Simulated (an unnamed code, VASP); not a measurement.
# CaS: VASP beside the unnamed code

File INCAR:

```
SYSTEM = CaS
PREC     = Accurate       ! precision mode
ENCUT    = 520            ! plane-wave cutoff, eV
EDIFF    = 1E-6           ! SCF threshold, eV
ISMEAR   = 1              ! smearing method
SIGMA    = 0.001          ! smearing width, eV
LREAL    = .False.        ! projectors in reciprocal space
LASPH    = .True.         ! aspherical terms in the spheres
NELM     = 100            ! most SCF steps
ALGO     = Normal         ! electronic algorithm
ISIF     = 2              ! what is computed and relaxed
LWAVE    = .False.        ! write WAVECAR
LCHARG   = .True.         ! write CHGCAR
LDIPOL   = .True.       
IDIPOL   = 3            
DIPOL    = 0.5 0.5 0.333
GGA      = PE             ! functional
LELF     = .True.         ! ELF
LVHAR    = .True.       
LVACPOTAV= .True.       
NBANDS   = 15             ! bands
```

KPOINTS

```
regular mesh
0
Gamma
  6 6 1
  0 0 0
```

File POSCAR:

```
CaS
1.0
    4.5649654893      0.0000000000      0.0000000000
   -2.2824827446      3.9533760811      0.0000000000
    0.0000000000      0.0000000000     24.6000000000
Ca S
1 1
Direct
    0.3333333333      0.6666666667      0.3333333333
    0.6666666667      0.3333333333      0.3333333333
```

Input for the unnamed code:

```yaml
crystal:
  lattice:
    - [4.5649654893, 0.0, 0.0]
    - [-2.2824827446, 3.9533760811, 0.0]
    - [0.0, 0.0, 24.6]
  atoms:
    - { symbol: Ca, position: [0.3333333333, 0.6666666667, 0.3333333333] }
    - { symbol: S, position: [0.6666666667, 0.3333333333, 0.3333333333] }
  periodic: [true, true, false]
kpoints:
  mp_grid: { grid: [6, 6, 1] }
hamiltonian:
  xc: pbe
scf:
  occupations: { method: methfessel_paxton, width: 0.001 }
  n_extra_bands: 4
output:
  forces: true
  stress: true
  eigenvalues: true
```

Alike in both runs: task single point; functional PBE; k mesh 6 × 6 × 1; occupations methfessel-paxton of order 1, width 0.001 eV; no spin polarisation.

|  | VASP | unnamed code |
| --- | --- | --- |
| version | VASP 6.6.1 | unnamed code |
| potentials or method | VASP PAW PBE potentials, release 64 (Ca_sv, S) | plane waves |
| plane-wave cutoff (eV) | 520 | 420 |
| valence electrons in the cell | 16 | 16 |

VASP gave:

- gap on the k mesh at the Fermi level (eV): 3.27

Which values does the unnamed code return?

gap on the k mesh at the Fermi level (eV): 3.26.

Run times:

|  | VASP | unnamed code |
| --- | --- | --- |
| wall time | not given | 3 s |
| run on | 1 core | 4 threads |
| processor | Intel Xeon 6975P-C (Granite Rapids) | not recorded |
| launch command | `mpirun -np 1 vasp_std > vasp.out` | `dft run input.yaml --threads 4 --pin off --max-ram 4608MiB --backend cpu --events-out ev --progress --plain --runs-dir out` |

Each run was timed once on a shared host, so it is rough. A time includes anything else that the run computed. The unnamed code was a development build. These times show the scale of the cost.
